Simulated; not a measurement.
# TePt (Pm-3m): settings compared, part 2 of 2

**3. Projected density of states, r2SCAN+U**

input.yaml reads:

```yaml
crystal:
  lattice:
    - [3.55919028, 0.0, 0.0]
    - [0.0, 3.55919028, 0.0]
    - [0.0, 0.0, 3.55919028]
  atoms:
    - { symbol: Pt, position: [0.0, 0.0, 0.0] }
    - { symbol: Te, position: [0.5, 0.5, 0.5] }
hamiltonian:
  xc: r2scan
  pseudopotentials: { kind: paw }
  hubbard: { sites: [{ species: Pt, l: d, u_eff: 1.0 }] }
kpoints:
  mp_grid: { grid: [8, 8, 8] }
scf:
  occupations: { method: fermi_dirac, width: 0.05 }
  n_extra_bands: 6
output:
  forces: true
  stress: true
  eigenvalues: true
  dos: { projected: true, de: 0.05, nscf_kmesh: { grid: [12, 12, 12] } }
  write_density: true
  write_potential: true
  elf: true
  volumetric_format: npy
```

Potentials or basis: built-in PAW.

Started as:

```bash
dft run input.yaml --threads 2 --pin off --max-ram 5632MiB --backend cpu --events-out ev --progress --plain --runs-dir out
```

Output:

```text
Warning: RAYON_NUM_THREADS=2 ignored (pool sized by the plan → 2); use --threads N
Pt: projections on atomic orbitals take those of the free atom [Kr 4d10 4f14] 5s2 5p6 5d9 6s1, of charge +0.00 (hamiltonian.pseudopotentials.projection_atoms); the dataset's partial waves leave at most 9.1e-5 of an orbital's norm unspanned inside its sphere
Te: projections on atomic orbitals take those of the free atom [Kr] 4d10 5s2 5p4, of charge +0.00 (hamiltonian.pseudopotentials.projection_atoms); the dataset's partial waves leave at most 7.8e-6 of an orbital's norm unspanned inside its sphere
scf.n_extra_bands = 6 over 17 filled bands (N_el = 34.0): the run solves 23 bands
Engine: dft, aarch64-unknown-linux-gnu
Pseudopotentials: kind: paw
Pseudopotential: Pt, paw, valence charge 18, recommended cutoff 500 eV (meta_gga), Pt.paw
Pseudopotential: Te, paw, valence charge 16, recommended cutoff 500 eV (meta_gga), Te.paw
Functional definition: r2SCAN
  parameter k0 = 0.174
  parameter k1 = 0.065
  parameter a1 = 4.9479
  exchange = r2scan_x(k0 = k0, k1 = k1, a1 = a1)
  correlation = r2scan_c
Crystal: 2 atoms, lattice volume = 45.087 Å³
Basis set: ecut = 500 eV, 1189 PW (Γ), exchange–correlation on 108×108×108 points (64 copies of the dense FFT grid, shifted against one another)
Bands: 23, of which v1, the nominal top of the filled ones, is band 17 counted from 1 (16 counted from 0)
Symmetry: 48 space group operations
Space group: Pm-3m (ITA 221), of the structure as read, at distance tolerance 3.6e-5 Å
k-points: 35 of 512
Non-local potential: Pt, projectors of the file, l = 0: 3, l = 1: 2, l = 2: 2, l = 3: 1
Non-local potential: Te, projectors of the file, l = 0: 2, l = 1: 2, l = 2: 2, l = 3: 2
PAW form: soft (Blöchl's): semilocal exchange-correlation on the pseudo side does not see the compensation charge
PAW frozen core: Pt, regenerated for the run's functional (the file was generated under x = pbe(κ = 0.804, μ = 0.2195149727645171), c = pbe(β = 0.06672455060314922))
PAW frozen core: Te, regenerated for the run's functional (the file was generated under x = pbe(κ = 0.804, μ = 0.2195149727645171), c = pbe(β = 0.06672455060314922))
PAW one-centre angular grid: Pt, 590 points (default); XC on 160 Gauss nodes
PAW one-centre angular grid: Te, 590 points (default); XC on 160 Gauss nodes
Initial density: superposition of atomic densities (chi_scale 0.1, normalization cell, long waves kept (reshape's long-wave potential 0.00 eV rms))
Initial wavefunctions: pseudopotential atomic-orbital guess
Functional: x = r2scan, c = r2scan; τ floored in thin density (d = 2e-4 eV/Å³)
iter 1 solved again at ethr=1.07e-3 eV; its pass at ethr=3.10e-3 eV (dr2=3.65e-1 eV) is discarded
SCF iter   1: F=—  HF=-19530.529268 eV  |F-HF|=—  |Δ(HF+E_count)|=         —  Δρ=2.95e-2  dr2=3.68e-1  dr2_τ=2.22e-2  ethr=1.07e-3  ⟨swp⟩=1.3  Hψ=4896  notcnv=0
preconditioner: auto → Resta (q_TF=auto, 2.603 Å⁻¹)  ε∞=5.5  [insulator: Δε(μ)=0.170 eV  Ē_g=10.415 eV  σ=0.050 eV  W_gap=0.65  n_scr=18 (ndim 8)  ℏωp=22.1 eV  f_vac=0.000  D(μ)=0.88/eV (n_scr^D=6)  ε∞_Penn≈5.5]
SCF iter   2: F=—  HF=-19530.499774 eV  |F-HF|=—  |Δ(HF+E_count)|=   2.95e-2  Δρ=1.18e-2  dr2=4.82e-2  dr2_τ=1.39e-2  ethr=1.07e-3  ⟨swp⟩=2.0  Hψ=1192  notcnv=0
preconditioner: auto → Kerker (q_TF=auto, 2.603 Å⁻¹)  [metal: Δε(μ)=0.056 eV  Ē_g=10.543 eV  σ=0.050 eV  W_gap=0.26  n_scr=18 (ndim 8)  ℏωp=22.1 eV  f_vac=0.000  D(μ)=0.96/eV (n_scr^D=6)]
SCF iter   3: F=—  HF=-19530.515062 eV  |F-HF|=—  |Δ(HF+E_count)|=   1.53e-2  Δρ=7.49e-3  dr2=2.24e-2  dr2_τ=4.31e-4  ethr=1.42e-4  ⟨swp⟩=2.0  Hψ=1250  notcnv=0  defer=24
SCF iter   4: F=—  HF=-19530.519826 eV  |F-HF|=—  |Δ(HF+E_count)|=   4.76e-3  Δρ=1.14e-3  dr2=5.17e-4  dr2_τ=1.56e-5  ethr=6.60e-5  ⟨swp⟩=2.0  Hψ=1247  notcnv=0  defer=24
SCF iter   5: F=—  HF=-19530.520171 eV  |F-HF|=—  |Δ(HF+E_count)|=   3.45e-4  Δρ=3.44e-4  dr2=5.69e-5  dr2_τ=4.30e-6  ethr=1.52e-6  ⟨swp⟩=2.0  Hψ=1056  notcnv=0  defer=24
SCF iter   6: F=—  HF=-19530.520179 eV  |F-HF|=—  |Δ(HF+E_count)|=   7.95e-6  Δρ=9.22e-5  dr2=3.09e-6  dr2_τ=6.61e-8  ethr=1.67e-7  ⟨swp⟩=2.0  Hψ=1057  notcnv=0  defer=24
SCF iter   7: F=—  HF=-19530.520184 eV  |F-HF|=—  |Δ(HF+E_count)|=   5.43e-6  Δρ=2.88e-5  dr2=3.78e-7  dr2_τ=2.23e-8  ethr=9.09e-9  ⟨swp⟩=2.0  Hψ=1068  notcnv=0  defer=24
SCF iter   8: F=-19530.520184 eV  HF=-19530.520184 eV  |F-HF|=1.97e-8  |Δ(HF+E_count)|=   2.00e-7  Δρ=6.94e-6  dr2=2.81e-8  dr2_τ=3.20e-9  ethr=2.94e-10  ⟨swp⟩=12.5  Hψ=5768  notcnv=0
SCF 1 converged in 8 iterations: F = -19530.520184 eV  dr2 = 2.81e-8
NSCF: frozen V_eff on 84 k-points
SCF converged after 8 iterations
Free energy (F): -19530.520184 eV
Harris-Foulkes:  -19530.520184 eV  (|F-HF|=1.97e-8)
Internal energy: -19530.512544 eV  (E = F + TS)
E sigma→0 (E₀):  -19530.516364 eV
Entropy (-TS):   -0.007640 eV (-3.820 meV/atom)
Fermi energy:    14.901880 eV
--- Per-component energies (eV) ---
  E_band       = -475.108194
  E_kinetic    = 816.608193
  E_local      = -2821.609846  (includes V_loc(G=0)·N_el)
  E_nonlocal   = -106.454782
  E_hartree    = 1373.537081
  E_xc         = -362.975439
  E_vxc        = -446.209517  (∫ρ·V_xc dr)
  E_hubbard    = 0.353997  (on-site DFT+U / exact-exchange correction)
  E_vhub       = -3.896186  (the Hubbard potential's part of the band-sum identity)
  E_paw        = -14166.704547  (= ΣΔE_a)
  E_vpaw       = -689.095547  (= ΣTr[D̂ρ^β])
  E_aug_tail   = 0.000124  (compensation charges beyond the density's cutoff)
  E_vtau       = 28.468836  (kinetic-family band-sum trace: ∫τ·v_τ [+ j·A + Jᵃ·Aᵃ] dr)
  E_ewald      = -4263.320685
  E_core_change = 0.053361  (= ΣΔE_core)
  E_smearing   = -0.007640  (= −TS)
  E_closure    = 0.000000  (closes the sum)
  Σ components = -19530.520184   (vs F -19530.520184, Δ=0.00e0)
--- Forces (eV/Å), atoms counted from 1 ---
  atom   1  Pt    -0.00000000     0.00000000     0.00000000
  atom   2  Te    -0.00000000    -0.00000000    -0.00000000
  max |Σ_I F_I| component: 3.94e-30 eV/Å
--- Stress (GPa, compression-positive) ---
      -11.021474       0.000000       0.000000
       -0.000000     -11.021474       0.000000
        0.000000      -0.000000     -11.021474
  P = ⅓ Tr σ = -11.0215 GPa (-110.215 kbar)
--- Band table (eV; the first three rows and the last of 35) ---
  k-point 0: bands = ["-84.8350", "-38.5104", "-38.5104", "-38.5104", "-24.0316", "-24.0316", "-24.0062", "-24.0062", "-24.0062", "0.7226", "10.8192", "10.8192", "12.4184", "12.4184", "12.4184", "13.6026", "13.6026", "13.6026", "15.2532", "22.1579", "22.1579", "28.1274", "28.1274"]
  k-point 1: bands = ["-84.8350", "-38.5123", "-38.5103", "-38.5103", "-24.0315", "-24.0289", "-24.0067", "-24.0067", "-24.0061", "0.8803", "10.5620", "10.8588", "11.9876", "11.9876", "12.4274", "12.5406", "14.2072", "14.2072", "16.4592", "21.9739", "22.8301", "26.6904", "26.6904"]
  k-point 2: bands = ["-84.8349", "-38.5170", "-38.5100", "-38.5100", "-24.0312", "-24.0223", "-24.0082", "-24.0082", "-24.0059", "1.3176", "9.2200", "10.9572", "11.4233", "11.4233", "12.3547", "12.4494", "15.2731", "15.2731", "17.6949", "21.5385", "23.6405", "24.5113", "24.5113"]
  k-point 34: bands = ["-84.8344", "-38.5212", "-38.5212", "-38.5212", "-24.0146", "-24.0146", "-24.0146", "-24.0032", "-24.0032", "4.2850", "8.6953", "8.6953", "8.6953", "13.0148", "13.0148", "15.7732", "15.7732", "15.7732", "16.6365", "16.6365", "16.6365", "16.6642", "33.7302"]
Occupation matrices written to <dir>
```

rho_z.tsv:

```text
# z_ang	rho[e/angstrom^3]
# format = dft-planar-average/11
# lattice	3.559190280	0.000000000	0.000000000
# lattice	0.000000000	3.559190280	0.000000000
# lattice	0.000000000	0.000000000	3.559190280
# sites	2
# site	78	0.000000000	0.000000000	0.000000000
# site	52	1.779595140	1.779595140	1.779595140
0.000000	1.282007e0
0.131822	1.229399e0
0.263644	1.086671e0
0.395466	8.892424e-1
0.527287	6.800060e-1
0.659109	5.016658e-1
[... 19 lines left out ...]
3.295547	1.086671e0
3.427368	1.229399e0
```

It took 7 s on 2 threads of Arm Neoverse V1, shared host; peak memory 0.44 GiB.

What came out:

```yaml
Free_energy: -19530.5202 eV
Pressure: -11.0 GPa
Band_gap_on_the_k_mesh: none (metal or under the smearing width)
Density_of_states_at_the_Fermi_level: 0.83 states/eV per cell
```

States per cell in windows of 1 eV (zero at the Fermi level; states under -8 eV left out):
```tsv
from (eV)	total	Pt 5d	Te 5p	Pt 6s	Te 5s
-8.0	0.14	0.01	0.08	0.04	0.00
-7.0	0.72	0.11	0.44	0.14	0.02
-6.0	1.65	0.52	0.97	0.12	0.03
-5.0	1.55	0.79	0.69	0.03	0.03
-4.0	3.35	2.67	0.53	0.09	0.03
-3.0	3.25	2.88	0.21	0.06	0.05
-2.0	2.41	1.77	0.43	0.10	0.09
-1.0	0.87	0.34	0.43	0.04	0.02
0.0	1.51	0.40	0.79	0.24	0.01
1.0	1.39	0.29	0.78	0.28	0.00
2.0	0.47	0.02	0.14	0.24	0.01
3.0	0.69	0.02	0.21	0.28	0.01
4.0	0.41	0.01	0.07	0.08	0.00
5.0	0.45	0.01	0.01	0.01	0.00
6.0	1.31	0.01	0.03	0.02	0.00
7.0	1.49	0.01	0.02	0.01	0.00
```

Eigenvalues of the final occupation matrices:
| site | spin | trace | eigenvalues |
| --- | --- | --- | --- |
| site 1 | 1 | 4.60 | 0.88 0.88 0.88 0.98 0.98 |

Caveat: U without spin polarisation on a metal has little footing; the PAW data sets come from PBE, with cores solved anew for the run's functional, which leaves a small shift of forces and pressure; the U is typed as a test and isn't derived for this compound; the density of states is complete only up to the lowest level of the last band computed.

**4. Projected density of states, r2SCAN+U**

input.yaml, as its differences from that of step 3:

```diff
@@ -11,3 +11,3 @@
   pseudopotentials: { kind: paw }
-  hubbard: { sites: [{ species: Pt, l: d, u_eff: 1.0 }] }
+  hubbard: { sites: [{ species: Pt, l: d, u_eff: 2.0 }] }
 kpoints:
@@ -22,5 +22 @@
   dos: { projected: true, de: 0.05, nscf_kmesh: { grid: [12, 12, 12] } }
-  write_density: true
-  write_potential: true
-  elf: true
-  volumetric_format: npy
```

Started as:

```bash
dft run input.yaml --threads 2 --pin off --max-ram 5632MiB --backend cpu --events-out ev --progress --plain --runs-dir out
```

Wall time 6.8 s (2 threads of Arm Neoverse V1, shared host); peak memory 0.44 GiB.

Results (log left out):

```yaml
Free_energy: -19530.1761 eV
Pressure: -10.9 GPa
Band_gap_on_the_k_mesh: none (metal or under the smearing width)
Density_of_states_at_the_Fermi_level: 0.80 states/eV per cell
```

Levels at points of the mesh, in eV from the Fermi level:
```
              k point  band 13  band 14  band 15  band 16  band 17  band 18  band 19  band 20  band 21  band 22
   (0.00, 0.00, 0.00)    -2.65    -2.65    -2.65    -1.24    -1.24    -1.24     0.47     7.34     7.34    13.33
  (0.00, 0.00, -0.50)    -4.11    -4.06    -2.59    -2.07     2.00     2.00     4.98     5.32     6.10     7.12
 (0.00, -0.50, -0.50)    -4.32    -3.22    -3.22    -2.23    -2.16    -0.31     0.61     8.63     8.63     9.50
(-0.50, -0.50, -0.50)    -6.28    -2.13    -2.13     0.84     0.84     0.84     1.85     1.85     1.85     1.92
```

States per cell in windows of 0.5 eV (zero at the Fermi level; states under -8 eV left out):
| from (eV) | total | Pt 5d | Te 5p | Pt 6s | Te 5s |
| --- | --- | --- | --- | --- | --- |
| -8.0 | 0.00 | 0.00 | 0.00 | 0.00 | 0.00 |
| -7.5 | 0.12 | 0.01 | 0.07 | 0.03 | 0.00 |
| -7.0 | 0.24 | 0.03 | 0.15 | 0.05 | 0.01 |
| -6.5 | 0.50 | 0.10 | 0.29 | 0.08 | 0.01 |
| -6.0 | 1.04 | 0.34 | 0.59 | 0.09 | 0.02 |
| -5.5 | 0.65 | 0.25 | 0.36 | 0.02 | 0.01 |
| -5.0 | 0.81 | 0.38 | 0.40 | 0.01 | 0.01 |
| -4.5 | 0.90 | 0.62 | 0.24 | 0.02 | 0.01 |
| -4.0 | 2.20 | 1.77 | 0.33 | 0.07 | 0.02 |
| -3.5 | 1.42 | 1.19 | 0.18 | 0.02 | 0.01 |
| -3.0 | 2.01 | 1.87 | 0.08 | 0.02 | 0.01 |
| -2.5 | 1.44 | 1.15 | 0.16 | 0.06 | 0.07 |
| -2.0 | 1.10 | 0.80 | 0.19 | 0.05 | 0.05 |
| -1.5 | 0.67 | 0.34 | 0.27 | 0.02 | 0.02 |
| -1.0 | 0.49 | 0.19 | 0.26 | 0.01 | 0.02 |
| -0.5 | 0.30 | 0.09 | 0.17 | 0.02 | 0.01 |
| 0.0 | 0.49 | 0.13 | 0.24 | 0.10 | 0.00 |
| 0.5 | 0.99 | 0.25 | 0.57 | 0.13 | 0.00 |
| 1.0 | 0.91 | 0.19 | 0.56 | 0.13 | 0.00 |
| 1.5 | 0.47 | 0.07 | 0.22 | 0.16 | 0.00 |
| 2.0 | 0.24 | 0.01 | 0.07 | 0.14 | 0.00 |
| 2.5 | 0.23 | 0.01 | 0.07 | 0.12 | 0.00 |
| 3.0 | 0.27 | 0.01 | 0.08 | 0.12 | 0.00 |
| 3.5 | 0.38 | 0.01 | 0.11 | 0.16 | 0.01 |
| 4.0 | 0.32 | 0.01 | 0.09 | 0.12 | 0.00 |
| 4.5 | 0.14 | 0.00 | 0.01 | 0.01 | 0.00 |
| 5.0 | 0.17 | 0.00 | 0.01 | 0.00 | 0.00 |
| 5.5 | 0.24 | 0.01 | 0.01 | 0.01 | 0.00 |
| 6.0 | 0.44 | 0.01 | 0.01 | 0.01 | 0.00 |
| 6.5 | 0.79 | 0.01 | 0.01 | 0.01 | 0.00 |
| 7.0 | 0.83 | 0.01 | 0.01 | 0.01 | 0.00 |
| 7.5 | 0.69 | 0.00 | 0.01 | 0.01 | 0.00 |

Eigenvalues of the final occupation matrices:
```tsv
site	spin	trace	eigenvalues
site 1	1	4.63	0.89 0.89 0.89 0.98 0.98
```

Caveat: U without spin polarisation on a metal has little footing; the PAW data sets come from PBE, with cores solved anew for the run's functional, which leaves a small shift of forces and pressure; the U is typed as a test and isn't derived for this compound; the density of states is complete only up to the lowest level of the last band computed. The run has no spin-orbit coupling, so splittings on Pt, Te are missing.

**5. The runs side by side**

```csv
level,U,hubbard projectors,double counting,gap on the mesh (eV),pressure (GPa)
r2SCAN,-,-,-,none,-11.2
r2SCAN+U,Pt d U = 1 eV,ortho-atomic (the default),fll (the default),none,-11.0
r2SCAN+U,Pt d U = 2 eV,ortho-atomic (the default),fll (the default),none,-10.9
```

Alike in all rows: task projected density of states; potentials or basis built-in PAW; no spin polarisation; cell as given; k mesh 8 × 8 × 8; cutoff (eV) 500; smearing fermi-dirac 0.05 eV.

Every run on the cell as given and a fine mesh finds a metal. The pressure there spans -11.2 GPa (r2SCAN) to -10.9 GPa (r2SCAN+U); a positive pressure means that this level wants a larger cell, a negative one a smaller.

Caveats: the PAW data sets come from PBE, with cores solved anew for the run's functional, which leaves a small shift of forces and pressure; the density of states is complete only up to the lowest level of the last band computed; U without spin polarisation on a metal has little footing (some runs); the U is typed as a test and isn't derived for this compound (some runs).

Total energies depend on the potentials used, so only differences within one code and one set of settings carry meaning.
